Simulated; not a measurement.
**Si3Mo5 at a changed volume — coordination and ⁹⁷Mo quadrupole coupling**

Cell: a structure deposited in the COD, relaxed with PBE at fixed cell and then changed (volume scaled by 1.04, ions relaxed).

Space group I4/mcm (No. 140); a = 9.7466, c = 4.9645 Å.

```csv
site,Wyckoff,site symmetry,x,y,z
Si1,4a,422,0.0000,0.0000,0.2500
Si3,8h,m.2m,0.6671,0.1671,0.5000
Mo7,4b,-42m,0.5000,0.0000,0.7500
Mo9,16k,m..,0.0767,0.2244,0.0000
```

One atom of each set is listed; the run and its k-mesh use a cell of 16 atoms with edges of 7.33, 7.33, 7.33 Å.

All values are calculated (DFT, PBE, plane waves and PAW, scalar-relativistic, 420 eV cutoff, Γ-centred 8×8×8 k-points, Fermi–Dirac smearing 0.05 eV), not measured.

Q(⁹⁷Mo) = 255.0 mb.

(1) Order the Mo environments from the weakest to the strongest quadrupole coupling.
A. Mo9: 6 Si at 2.56–2.84 Å, 9 Mo at 2.74–3.27 Å
B. Mo7: 10 Mo at 2.48–3.05 Å, 4 Si at 2.62 Å

Results:

(1) B (2.55 MHz, η = 0.00), A (29.0 MHz, η = 0.74).

An axis of threefold or higher order runs through Mo7, so V_zz lies along it and η is zero.

With no gap above 0.1 eV, as in a metal, the gradients can converge slowly in k. Without spin–orbit coupling (the program notes it for Mo) the gradients can shift by some per cent, and by up to a factor of two, as the program warns. At this changed cell the PBE pressure is -5 GPa.

The run behind this (16 atoms in its input) needed 34 s of wall time on 4 threads of Intel Xeon Platinum 8375C (Ice Lake), with a peak memory of 1.7 GiB. Launch command: `dft run input.yaml --threads 4 --pin off --max-ram 8192MiB --backend cpu --events-out ev --progress --plain --runs-dir out`. The host was shared, and the program was a development build.
